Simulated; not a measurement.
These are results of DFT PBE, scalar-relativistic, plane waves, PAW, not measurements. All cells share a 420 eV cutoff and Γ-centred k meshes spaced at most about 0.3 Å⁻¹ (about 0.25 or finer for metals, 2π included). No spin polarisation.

These are static total energies at zero pressure.

Question: Order these relaxed structures of CaTa₂O₄ by energy, lowest first, with the energy over the lowest of them.
A. Space group I4/mmm (No. 139), tetragonal, a = 5.658 Å, c = 6.137 Å. Around Ca lie 8 O at 2.52 Å and 8 Ta at 3.22 Å; around Ta lie 4 O at 2.00 Å, 2 Ta at 3.07 Å and 4 Ca at 3.22 Å; O is surrounded by 2 Ta at 2.00 Å and 2 Ca at 2.52 Å.
B. Space group Pmma (No. 51), orthorhombic, a = 11.759 Å, b = 3.001 Å, c = 5.027 Å. Ca is surrounded by 6 O at 2.34–2.35 Å, 2 Ca at 3.00 Å and 6 Ta at 3.39–3.41 Å; Ta on its first site has 6 O at 2.14–2.15 Å, 6 Ta at 2.90–3.00 Å and 4 Ca at 3.41 Å; Ta on its second site has 6 O at 2.11–2.19 Å, 6 Ta at 2.90–3.00 Å and 2 Ca at 3.39 Å; around O on its first site lie 3 Ta at 2.11–2.14 Å, 1 Ca at 2.34 Å and 1 O at 2.59 Å; 1 more site not described.

Answer: B (0 meV/atom), A (148 meV/atom). Counting O atoms around Ca and Ta (those within 1.25 times the shortest such distance or 1.15 times the sum of covalent radii): B has Ca 6, Ta 6; A has Ca 8, Ta 4. Both come from invented guesses.

Spin–orbit coupling, which can matter for Ta, is left out. Cells relaxed within their symmetry can be saddle points. Some types were kept out of the candidates beforehand, so the set may lack a known form.
